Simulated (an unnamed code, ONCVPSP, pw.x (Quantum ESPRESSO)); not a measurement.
# From atom to crystal: ONCV potential for C

```json
{
 "Element": "C",
 "Generator": "ONCVPSP 4.0.1.1 (patched build)",
 "Type": "optimised norm-conserving Vanderbilt (ONCV)",
 "Functional": "PBE",
 "Relativity": "scalar-relativistic",
 "Frozen core": "[He]",
 "Valence charge": "4",
 "Reference configuration": "2s1.75 2p2.25",
 "Partial waves": "2s: rc 1.05 bohr, ncon 4, nbas 8, qcut 7.7 1/bohr, 1 projector; 2p: rc 3.00 bohr, ncon 3, nbas 7, qcut 5.4 1/bohr, 1 projector",
 "Local potential": "polynomial inside 0.85 bohr (lpopt 3, dvloc0 1 Ha)",
 "Core correction": "Teter function, fcfact 5.5, rcfact 1.05"
}
```

Atomic tests: cutoffs needed: 21 Ha and 27 Ha (the cutoffs (Ha) at which the residual kinetic energy of the hardest occupied pseudo-wave falls to 1 and 0.1 mHa per electron); ghost test: no bound ghost flagged; no localised positive-energy state flagged; largest excitation error: +1173 meV (all-electron minus pseudo) for 2s2 2p0, out of 4 test configurations.

Crystal test: fcc C in pw.x 7.5, no spin, 18³ k-points, Fermi–Dirac smearing 0.01 Ry, cutoffs 65/260 Ry. The lattice is a test structure that the element need not adopt, and mesh and smearing are coarse.

pw.x input:

```
&control
  calculation='scf', prefix='x', pseudo_dir='./', outdir='./tmp', tstress=.true., disk_io='none'
/
&system
  ibrav=0, nat=1, ntyp=1, ecutwfc=65, ecutrho=260, nbnd=9,
  occupations='smearing', smearing='fd', degauss=0.01
/
&electrons
  conv_thr=1e-09, mixing_beta=0.4, electron_maxstep=70
/
ATOMIC_SPECIES
C 1.0 C.UPF
CELL_PARAMETERS angstrom
  0.00000000 1.55057211 1.55057211
  1.55057211 0.00000000 1.55057211
  1.55057211 1.55057211 0.00000000
ATOMIC_POSITIONS crystal
C 0.0000 0.0000 0.0000
K_POINTS automatic
18 18 18 0 0 0
```

```bash
pw.x < C.scf.in > C.scf.out
```

**Question.** How does the run end?

**Answer.** It converges; the pressure is 5.49 GPa against -2.58 GPa from all-electron LAPW. The largest radius (3.00 bohr) exceeds half the bond length (2.07 bohr), so the spheres overlap, which is one possible source of error among others. This is a poor potential for the solid. The log shows:

```
Message from routine setup:
     using ibrav=0 with symmetry is DISCOURAGED, use correct ibrav instead
     lattice parameter (alat)  =       4.1439  a.u.
     unit-cell volume          =      50.3156 (a.u.)^3
     number of electrons       =         4.00
     number of Kohn-Sham states=            9
     kinetic-energy cutoff     =      65.0000  Ry
     charge density cutoff     =     260.0000  Ry
     scf convergence threshold =      1.0E-09
     Exchange-correlation= PBE
     number of k points=   195  Fermi-Dirac smearing, width (Ry)=  0.0100
     iteration #  1     ecut=    65.00 Ry     beta= 0.40
     total energy              =     -11.05782821 Ry
     estimated scf accuracy    <       0.00029926 Ry
     iteration #  2     ecut=    65.00 Ry     beta= 0.40
     total energy              =     -11.05788768 Ry
     estimated scf accuracy    <       0.00011211 Ry
     iteration #  3     ecut=    65.00 Ry     beta= 0.40
     total energy              =     -11.05789151 Ry
     estimated scf accuracy    <       0.00000010 Ry
     iteration #  4     ecut=    65.00 Ry     beta= 0.40
     total energy              =     -11.05789158 Ry
     estimated scf accuracy    <       0.00000006 Ry
     iteration #  5     ecut=    65.00 Ry     beta= 0.40
     the Fermi energy is    10.5024 ev
!    total energy              =     -11.05789158 Ry
     estimated scf accuracy    <          8.4E-10 Ry
     smearing contrib. (-TS)   =      -0.00172674 Ry
     The total energy is F=E-TS. E is the sum of the following terms:
     one-electron contribution =       4.53940135 Ry
     hartree contribution      =       0.30496419 Ry
     xc contribution           =      -3.38280477 Ry
     ewald contribution        =     -12.51772560 Ry
     convergence has been achieved in   5 iterations
          total   stress  (Ry/bohr**3)                   (kbar)     P=       54.89
     Message from routine punch:
     Nothing written, as per user request (disk_io='none')
```

Run time: one of the runs behind this, made with ONCVPSP, took 2.3 s of wall time on one thread of Arm Neoverse N1. The command was `oncvpsp.x < C.dat > C.out`. The machine was shared with other jobs.
